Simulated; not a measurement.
All numbers below come from DFT PBE, scalar-relativistic, plane waves, PAW. Cutoff 420 eV, Γ-centred meshes of about 0.25 Å⁻¹ or finer for metals and 0.3 Å⁻¹ for insulators (2π included), Gaussian smearing. No spin polarisation.

Temperature and zero-point effects are left out.

Two relaxed structures of Ga₂As₅:

A.

```
Ga As
1.0
     3.93098    0.00000    0.00000
    -1.96549    3.40433    0.00000
     0.00000    0.00000   25.14423
Ga As
4 10
Direct
  0.00000 0.00000 0.88069
  0.33333 0.66667 0.74576
  0.33333 0.66667 0.14990
  0.66667 0.33333 0.01525
  0.66667 0.33333 0.54671
  0.33333 0.66667 0.59750
  0.33333 0.66667 0.84585
  0.66667 0.33333 0.70508
  0.00000 0.00000 0.98084
  0.66667 0.33333 0.11557
  0.33333 0.66667 0.25119
  0.00000 0.00000 0.29857
  0.33333 0.66667 0.40828
  0.00000 0.00000 0.45882
```

B.

```
Ga As
1.0
     3.96270    0.00000    0.00000
    -1.98135    3.43180    0.00000
     0.00000    0.00000   25.82795
Ga As
4 10
Cartesian
  0.0000 2.2879 3.2138
  1.9813 1.1439 22.6142
  0.0000 2.2879 7.5718
  1.9813 1.1439 18.2562
  0.0000 0.0000 3.9857
  0.0000 2.2879 0.5872
  0.0000 0.0000 21.8423
  1.9813 1.1439 25.2407
  1.9813 1.1439 6.7821
  0.0000 2.2879 10.2233
  1.9813 1.1439 11.4655
  0.0000 2.2879 19.0459
  1.9813 1.1439 15.6046
  0.0000 2.2879 14.3624
```

Question: Which form is favoured at zero pressure, and by what margin per atom?

Answer: A is lower, by 106 meV/atom. A has space group P3m1 (No. 156), 24.0 Å³/atom and no gap on its mesh; B has space group P-3m1 (No. 164), 25.1 Å³/atom and no gap. Counting As atoms around Ga (those within 1.25 times the shortest such distance or 1.15 times the sum of covalent radii, 1.27 where that leaves under three; a plus sign parts nearer from farther groups; a slash parts the counts of unlike sites), A has Ga 4 and B has Ga 3+1/4. A and B both hold As–As nets. In A, Ga on its first site has 4 As at 2.43–2.52 Å; around Ga on its second site lie 4 As at 2.49–2.52 Å; around As on its first site lie 3 As at 2.60 Å and 3 As at 3.17 Å; 11 more sites not described. In B, Ga on its first site is surrounded by 3 As at 2.41 Å and 1 As at 2.63 Å; around Ga on its second site lie 3 As at 2.42 Å and 1 As at 2.65 Å; around As on its first site lie 3 Ga at 2.41 Å; 4 more sites not described. Both come from trial cells of a structure search.

No dispersion correction is applied, so the spacing and binding between layers, chains or molecules are poorly described (P3m1, P-3m1), and this can change margins and order among such cells. Cells relaxed within their symmetry can be saddle points.

Cost: of two of the runs behind this (PBE cell relaxation; inputs of 14 atoms), the shorter took 11 min of wall time and the longer 20 min, on one thread of AMD EPYC 7R43 (Zen 3). Launch command: `dft run input.yaml --threads 1 --pin off --max-ram 2560MiB --backend cpu --events-out ev --progress --plain --runs-dir out`. The hosts were shared with other jobs. The program was a development build.
